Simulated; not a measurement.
## 51V NMR of the central transition in YVO₄

Cell: a structure deposited in the COD whose atoms were relaxed with PBE, the cell held.

Space group I4_1/amd:1 (No. 141); a = 7.1183, c = 6.2893 Å.

```csv
site,Wyckoff,site symmetry,x,y,z
Y,4a,-4m2,0.0000,0.5000,0.2500
V,4b,-4m2,0.0000,0.0000,0.5000
O,16h,.m.,0.0000,0.1851,0.3260
```

One atom of each set is listed; the run and its k-mesh use a cell of 12 atoms with edges of 5.93, 5.93, 5.93 Å.

Level of theory: DFT, r2SCAN, plane waves and PAW, scalar-relativistic, 500 eV cutoff, Γ-centred 5×5×5 k-points, Fermi–Dirac smearing 0.02 eV.

51V has I = 7/2 and Q = -52.00 mb (Pyykkö 2018); at 9.4 T its Larmor frequency is ν₀ = 105.4 MHz. Only the quadrupole interaction is simulated: positions count from each site's isotropic chemical shift, and J coupling is left out, as are shift anisotropy and dipolar coupling, which fast spinning averages.

Question: Simulate the second-order pattern (fast magic-angle spinning, Gaussian broadening 0.06 kHz) of site V (4 O at 1.71 Å).

Answer: The calculation gives C_Q = 4.97 MHz and η = 0.00, so ν_Q = 0.355 MHz and the centre of gravity lies at -5.67 ppm (-0.598 kHz).

offset (kHz), height and a bar:
```
   -1.559          0 
   -1.523          1 
   -1.486          3 #
   -1.450          5 #
   -1.413          5 #
   -1.376          5 #
   -1.340          5 ##
   -1.303          5 ##
   -1.266          5 ##
   -1.230          5 ##
   -1.193          6 ##
   -1.157          6 ##
   -1.120          6 ##
   -1.083          6 ##
   -1.047          6 ##
   -1.010          7 ##
   -0.973         20 ######
   -0.937         64 ###################
   -0.900         75 #######################
   -0.864         56 #################
   -0.827         46 ##############
   -0.790         41 ############
   -0.754         39 ############
   -0.717         37 ###########
   -0.680         36 ###########
   -0.644         36 ###########
   -0.607         35 ###########
   -0.570         35 ###########
   -0.534         36 ###########
   -0.497         37 ###########
   -0.461         39 ############
   -0.424         41 ############
   -0.387         44 #############
   -0.351         48 ##############
   -0.314         56 #################
   -0.277         73 ######################
   -0.241        100 ##############################
   -0.204         69 #####################
   -0.168         12 ####
   -0.131          0
```

An axis of threefold or higher order runs through V, so V_zz lies along it and η is zero.

The largest force is 0.4 eV/Å, so the atoms aren't at the calculated equilibrium and relaxing them would move these values.

The run took 29 s of wall time (29 s of CPU time) and 0.89 GiB at its peak, on 1 thread of Arm Neoverse V2 (aarch64; 8 cores open to the job, memory cap 2.5 GiB, no GPU), a shared host with a load of 0.3 a core.
